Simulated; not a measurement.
input.yaml

```yaml
crystal:
  lattice:
    - [4.8781457841, 0.0, 0.0]
    - [-2.4390728921, 4.2245981724, 0.0]
    - [0.0, 0.0, 2.6755988071]
  atoms:
    - { symbol: Nb, position: [1.0, 0.0, 1.0] }
    - { symbol: Nb, position: [0.3333333333, 0.6666666667, 0.5] }
    - { symbol: Nb, position: [0.6666666667, 0.3333333333, 0.5] }
hamiltonian:
  xc: r2scan
  pseudopotentials:
    kind: paw
    paw:
      Nb: "pseudopotentials/Nb.paw"
basis:
  ecutwfc: 500
  fft_grid_basis: typed
kpoints:
  mp_grid: { grid: [10, 10, 15], shift: [0, 0, 0] }
magnetization:
  spin_polarized: false
scf:
  occupations: { method: fermi_dirac, width: 0.1 }
```

Terminal output

```
Engine: dft, x86_64-unknown-linux-gnu
Pseudopotentials: kind: paw
Pseudopotential: Nb, paw, valence charge 13, recommended cutoff 500 eV (meta_gga) 
Functional definition: r2SCAN
  parameter k0 = 0.174
  parameter k1 = 0.065
  parameter a1 = 4.9479
  exchange = r2scan_x(k0 = k0, k1 = k1, a1 = a1)
  correlation = r2scan_c
Crystal: 3 atoms, lattice volume = 55.139 Å³
Basis set: ecut = 500 eV, 1383 PW (Γ), exchange–correlation on 144×144×80 points (64 copies of the dense FFT grid, shifted against one another)
Bands: 24, of which v1, the nominal top of the filled ones, is band 20 counted from 1 (19 counted from 0)
Symmetry: 24 space group operations
Space group: P6/mmm (ITA 191), of the structure as read, at distance tolerance 3.8e-5 Å
k-points: 112 of 1500
Non-local potential: Nb, projectors of the file, l = 0: 3, l = 1: 2, l = 2: 2, l = 3: 1
PAW form: soft (Blöchl's): semilocal exchange-correlation on the pseudo side does not see the compensation charge
PAW frozen core: Nb, regenerated for the run's functional (the file was generated under x = pbe(κ = 0.804, μ = 0.2195149727645171), c = pbe(β = 0.06672455060314922))
PAW one-centre angular grid: Nb, 590 points (default); XC on 160 Gauss nodes
Initial density: superposition of atomic densities (neutral atoms: chi_scale 0, normalization atom), corrected by the library's trained network
Initial wavefunctions: pseudopotential atomic-orbital guess
Functional: x = r2scan, c = r2scan; τ floored in thin density (d = 2e-4 eV/Å³)
SCF iter   1: F=—  HF=-13690.357325 eV  |F-HF|=—  |Δ(HF+E_count)|=         —  Δρ=1.13e-2  dr2=5.99e-2  dr2_τ=3.54e-2  ethr=1.77e-3  ⟨swp⟩=4.9  Hψ=10692  notcnv=0
SCF iter   2: F=—  HF=-13690.363527 eV  |F-HF|=—  |Δ(HF+E_count)|=   6.20e-3  Δρ=6.34e-3  dr2=1.31e-2  dr2_τ=1.44e-3  ethr=1.54e-4  ⟨swp⟩=1.5  Hψ=3972  notcnv=0
SCF iter   3: F=—  HF=-13690.381870 eV  |F-HF|=—  |Δ(HF+E_count)|=   1.83e-2  Δρ=8.84e-3  dr2=1.43e-1  dr2_τ=7.50e-3  ethr=3.35e-5  ⟨swp⟩=2.0  Hψ=5348  notcnv=0  recentre
SCF iter   4: F=—  HF=-13690.365621 eV  |F-HF|=—  |Δ(HF+E_count)|=   1.62e-2  Δρ=1.16e-3  dr2=8.69e-4  dr2_τ=5.90e-5  ethr=3.35e-5  ⟨swp⟩=2.0  Hψ=4098  notcnv=0
SCF iter   5: F=—  HF=-13690.365873 eV  |F-HF|=—  |Δ(HF+E_count)|=   2.52e-4  Δρ=2.21e-4  dr2=1.41e-5  dr2_τ=4.27e-6  ethr=2.23e-6  ⟨swp⟩=2.4  Hψ=4332  notcnv=0
SCF iter   6: F=—  HF=-13690.365890 eV  |F-HF|=—  |Δ(HF+E_count)|=   1.73e-5  Δρ=7.04e-5  dr2=1.07e-6  dr2_τ=1.54e-7  ethr=3.61e-8  ⟨swp⟩=2.4  Hψ=4833  notcnv=0
SCF iter   7: F=-13690.365891 eV  HF=-13690.365891 eV  |F-HF|=4.61e-9  |Δ(HF+E_count)|=   1.46e-6  Δρ=1.32e-5  dr2=6.02e-8  dr2_τ=9.91e-9  ethr=2.56e-10  ⟨swp⟩=1.6  Hψ=7822  notcnv=0
SCF 1 converged in 7 iterations: F = -13690.365891 eV  dr2 = 6.02e-8
SCF converged after 7 iterations
Free energy (F): -13690.365891 eV
Harris-Foulkes:  -13690.365891 eV  (|F-HF|=4.61e-9)
Internal energy: -13690.273312 eV  (E = F + TS)
E sigma→0 (E₀):  -13690.319601 eV
Entropy (-TS):   -0.092580 eV (-30.860 meV/atom)
Fermi energy:    17.575248 eV
--- Per-component energies (eV) ---
  E_band       = -252.704057
  E_kinetic    = 1181.726263
  E_local      = -2129.661516  (includes V_loc(G=0)·N_el)
  E_nonlocal   = 358.999950
  E_hartree    = 663.115272
  E_xc         = -508.679805
  E_vxc        = -709.628564  (∫ρ·V_xc dr)
  E_paw        = -9270.899590  (= ΣΔE_a)
  E_vpaw       = -324.991801  (= ΣTr[D̂ρ^β])
  E_aug_tail   = 0.000013  (compensation charges beyond the density's cutoff)
  E_vtau       = 44.618595  (kinetic-family band-sum trace: ∫τ·v_τ [+ j·A + Jᵃ·Aᵃ] dr)
  E_ewald      = -3984.296607
  E_core_change = -0.577292  (= ΣΔE_core)
  E_smearing   = -0.092580  (= −TS)
  E_closure    = 0.000000  (closes the sum)
  Σ components = -13690.365891   (vs F -13690.365891, Δ=0.00e0)
```

Command:

```sh
dft run input.yaml --threads 1 --pin off --max-ram 3584MiB --backend cpu --events-out ev --progress --plain --runs-dir out
```

On 1 thread of Intel(R) Xeon(R) Platinum 8259CL CPU @ 2.50GHz (Skylake/Cascade Lake) (shared host) this took about 14 s of wall time and 14 s of CPU time.
